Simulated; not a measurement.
An input:

```yaml
crystal:
  lattice:
    - [2.647082763, 0.0, 0.0]
    - [0.0, 2.647082763, 0.0]
    - [0.0, 0.0, 2.647082763]
  atoms:
    - { symbol: Ag, position: [0.0, 0.0, 0.0] }
hamiltonian:
  xc: lda
  pseudopotentials:
    kind: paw_fr
    paw:
      Ag: "pseudopotentials/Ag.paw"
basis:
  ecutwfc: 420
  fft_grid_basis: typed
kpoints:
  mp_grid: { grid: [12, 12, 12], shift: [0, 0, 0] }
magnetization:
  noncollinear: true
  spin_orbit: true
scf:
  occupations: { method: fermi_dirac, width: 0.1 }
```

and its output:

```
Warning: the record states the generating functional pbe (its physics header spells it `PBE`), which answers neither for hamiltonian.xc's functional nor for the lda family's — results may be inconsistent (PPs are generated against a specific XC)
Engine: dft, aarch64-unknown-linux-gnu
Pseudopotentials: kind: paw_fr
Pseudopotential: Ag, paw_fr, valence charge 19, recommended cutoff 420 eV (normal) 
Functional definition: SPW92
  exchange = slater_x
  correlation = pw_c
non-collinear run that drives no moment, with spin-orbit: no starting moment large enough to seed its density (crystal.atoms[].spin), no starting occupations that ask for one, no magnetisation constraint and no magnetic field, so the semilocal B_xc is pinned to zero
Crystal: 1 atoms, lattice volume = 18.548 Å³
Basis set: ecut = 420 eV, 365 PW (Γ)
Bands: 28, of which v1, the nominal top of the filled ones, is band 19 counted from 1 (18 counted from 0)
Symmetry: 48 space group operations + 48 with time reversal
Magnetic group: BNS 221.93 (UNI 1595), of the structure as read, at distance tolerance 2.6e-5 Å
k-points: 84 of 1728
Projection manifold: j_resolved (fully-relativistic pseudo-atomic orbitals)
Non-local potential: Ag, projectors of the file, l = 0: 3, l = 1: 4, l = 2: 4, l = 3: 2
PAW form: soft (Blöchl's): semilocal exchange-correlation on the pseudo side does not see the compensation charge
PAW frozen core: Ag, regenerated for the run's functional, and the local potential with it (the file was generated under x = pbe(κ = 0.804, μ = 0.2195149727645171), c = pbe(β = 0.06672455060314922))
PAW one-centre angular grid: Ag, 590 points (default); XC on 64 Gauss nodes
Initial density: superposition of atomic densities (chi_scale 0.1, normalization cell)
Initial wavefunctions: pseudopotential atomic-orbital guess
Functional: x = slater, c = lda
SCF iter   1: F=—  HF=-7460.362049 eV  |F-HF|=—  |Δ(HF+E_count)|=         —  Δρ=7.80e-2  dr2=1.18e0  dr2_m=0.00e0 (ungated)  ethr=3.10e-3  |M|=0.00e0 ∫|m|=0.00e0 μB  |m|>n=0.0e0 m-floor=0.0e0 τ_xc=0.0e0  β_m=0.30  ⟨swp⟩=6.8  Hψ=5619  notcnv=0  defer=60
SCF iter   2: F=—  HF=-7460.141048 eV  |F-HF|=—  |Δ(HF+E_count)|=   2.21e-1  Δρ=4.36e-2  dr2=3.97e-1  dr2_m=0.00e0 (ungated)  ethr=3.10e-3  |M|=0.00e0 ∫|m|=0.00e0 μB  |m|>n=0.0e0 m-floor=0.0e0 τ_xc=0.0e0  β_m=0.48  ⟨swp⟩=2.0  Hψ=1767  notcnv=0  defer=222
SCF iter   3: F=—  HF=-7460.020395 eV  |F-HF|=—  |Δ(HF+E_count)|=   1.21e-1  Δρ=9.36e-3  dr2=7.91e-3  dr2_m=0.00e0 (ungated)  ethr=2.09e-3  |M|=0.00e0 ∫|m|=0.00e0 μB  |m|>n=0.0e0 m-floor=0.0e0 τ_xc=0.0e0  β_m=0.68  ⟨swp⟩=2.0  Hψ=1752  notcnv=0  defer=222
SCF iter   4: F=—  HF=-7460.018525 eV  |F-HF|=—  |Δ(HF+E_count)|=   1.87e-3  Δρ=9.00e-4  dr2=1.68e-4  dr2_m=0.00e0 (ungated)  ethr=4.16e-5  |M|=0.00e0 ∫|m|=0.00e0 μB  |m|>n=0.0e0 m-floor=0.0e0 τ_xc=0.0e0  β_m=0.81  ⟨swp⟩=2.8  Hψ=2351  notcnv=0  defer=222
SCF iter   5: F=—  HF=-7460.018536 eV  |F-HF|=—  |Δ(HF+E_count)|=   1.08e-5  Δρ=4.11e-4  dr2=2.67e-5  dr2_m=0.00e0 (ungated)  ethr=8.86e-7  |M|=0.00e0 ∫|m|=0.00e0 μB  |m|>n=0.0e0 m-floor=0.0e0 τ_xc=0.0e0  β_m=0.87  ⟨swp⟩=1.1  Hψ=1099  notcnv=0  defer=222
SCF iter   6: F=—  HF=-7460.018527 eV  |F-HF|=—  |Δ(HF+E_count)|=   8.79e-6  Δρ=2.18e-5  dr2=6.46e-8  dr2_m=0.00e0 (ungated)  ethr=5.26e-10  |M|=0.00e0 ∫|m|=0.00e0 μB  |m|>n=0.0e0 m-floor=0.0e0 τ_xc=0.0e0  β_m=0.88  ⟨swp⟩=2.0  Hψ=3535  notcnv=0
SCF iter   7: F=-7460.018527 eV  HF=-7460.018527 eV  |F-HF|=5.03e-10  |Δ(HF+E_count)|=   1.17e-8  Δρ=1.87e-6  dr2=6.00e-10  dr2_m=0.00e0 (ungated)  ethr=3.40e-10  |M|=0.00e0 ∫|m|=0.00e0 μB  |m|>n=0.0e0 m-floor=0.0e0 τ_xc=0.0e0  ⟨swp⟩=1.0  Hψ=3043  notcnv=0
SCF 1 converged in 7 iterations: F = -7460.018527 eV  dr2 = 6.00e-10
SCF converged after 7 iterations
Magnetization: |M| = 0.0000 μB,  M = (+0.0000, +0.0000, +0.0000) μB
Absolute magnetization: 0.0000 μB (∫|m|)
  site 0: m = (+0.0000, +0.0000, +0.0000) μB, |m| = 0.0000 μB  (R = 1.09 Å)
Free energy (F): -7460.018527 eV
Harris-Foulkes:  -7460.018527 eV  (|F-HF|=5.03e-10)
Internal energy: -7460.008145 eV  (E = F + TS)
E sigma→0 (E₀):  -7460.013336 eV
Entropy (-TS):   -0.010383 eV (-10.383 meV/atom)
Fermi energy:    14.987578 eV
--- Per-component energies (eV) ---
  E_band       = -274.888929
  E_kinetic    = 528.465900
  E_local      = -2424.483272  (includes V_loc(G=0)·N_el)
  E_nonlocal   = 84.879581
  E_hartree    = 1091.978734
  E_xc         = -183.775196
  E_vxc        = -234.727840  (∫ρ·V_xc dr)
  E_paw        = -3771.897696  (= ΣΔE_a)
  E_vpaw       = -412.982628  (= ΣTr[D̂ρ^β])
  E_aug_tail   = 0.000268  (compensation charges beyond the density's cutoff)
  E_ewald      = -2785.905356
  E_core_change = 0.728894  (= ΣΔE_core)
  E_smearing   = -0.010383  (= −TS)
  E_closure    = 0.000000  (closes the sum)
  Σ components = -7460.018527   (vs F -7460.018527, Δ=0.00e0)
```

Cost: the run behind this took 2.6 s of wall time on 2 threads (processor not recorded). The program was a development build.
